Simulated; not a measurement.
Method: DFT PBE, scalar-relativistic, plane waves, PAW. All cells share a 420 eV cutoff and Γ-centred k meshes spaced about 0.3 Å⁻¹ or finer (0.25 for metals, 2π included). No spin polarisation.

These are static total energies at zero pressure.

Two relaxed structures of NbTe7:

A.

```
CELL_PARAMETERS angstrom
8.84731 0.00000 0.00000
-4.42365 7.66199 0.00000
0.00000 0.00000 5.39278
ATOMIC_POSITIONS crystal
Nb 0.00000 0.00000 0.50000
Te 0.18954 0.81046 0.50000
Te 0.18954 0.37907 0.50000
Te 0.62093 0.81046 0.50000
Te 0.81046 0.18954 0.50000
Te 0.81046 0.62093 0.50000
Te 0.37907 0.18954 0.50000
Te 0.00000 0.00000 0.00000
```

B.

```
CELL_PARAMETERS angstrom
9.63760 0.00000 0.00000
-4.81880 8.34641 0.00000
0.00000 0.00000 5.38377
ATOMIC_POSITIONS crystal
Nb 0.00000 0.00000 0.00000
Te 0.70001 0.00000 0.00000
Te 0.00000 0.70001 0.00000
Te 0.29999 0.29999 0.00000
Te 0.29999 0.00000 0.00000
Te 0.00000 0.29999 0.00000
Te 0.70001 0.70001 0.00000
Te 0.00000 0.00000 0.50000
```

Question: Which form is favoured at zero pressure, and by what margin per atom?

Answer: A is lower, by 11 meV/atom. A has space group P6/mmm (No. 191), 45.7 Å³/atom and no gap on its mesh; B has space group P6/mmm (No. 191), 54.1 Å³/atom and no gap. Counting Te atoms around Nb (those within 1.25 times the shortest such distance or 1.15 times the sum of covalent radii, 1.27 where that leaves under three), A and B both have Nb 8. A and B both hold Te–Te units of three or more atoms. Even the lower one lies +0.16 eV/atom against the reference forms of the elements (uncorrected), so neither is stable at this level. Both come from trial cells of a structure search, whose lowest cell (R3m, 36.5 Å³/atom) lies 90 meV/atom below the lower of the two.

For metals, differences of a few meV/atom aren't resolved. No dispersion correction is applied, so the spacing and binding between layers, chains or molecules are poorly described (P6/mmm at 45.7 Å³/atom, P6/mmm at 54.1 Å³/atom), and this can change margins and order among such cells. These runs have no spin–orbit coupling, which can matter for Te. Trial moments fell under 0.15 μB along the way in P6/mmm; another start might hold them. Cells relaxed within their symmetry can be saddle points. Some candidate types were left out of the draw beforehand, so a known form may be missing.

Wall time of the runs with 8 atoms in the input, where recorded: PBE single point (2 runs), 60 to 79 s each; PBE cell relaxation (3 runs), 2.2 to 6.4 min each. They ran on one thread of Intel Xeon Platinum 8259CL (Skylake/Cascade Lake). Launch command: `dft run input.yaml --threads 1 --pin off --max-ram 2560MiB --backend cpu --events-out ev --progress --plain --runs-dir out`. The times give a sense of scale, and aren't a controlled comparison. The hosts were shared with other jobs. The program was a development build.
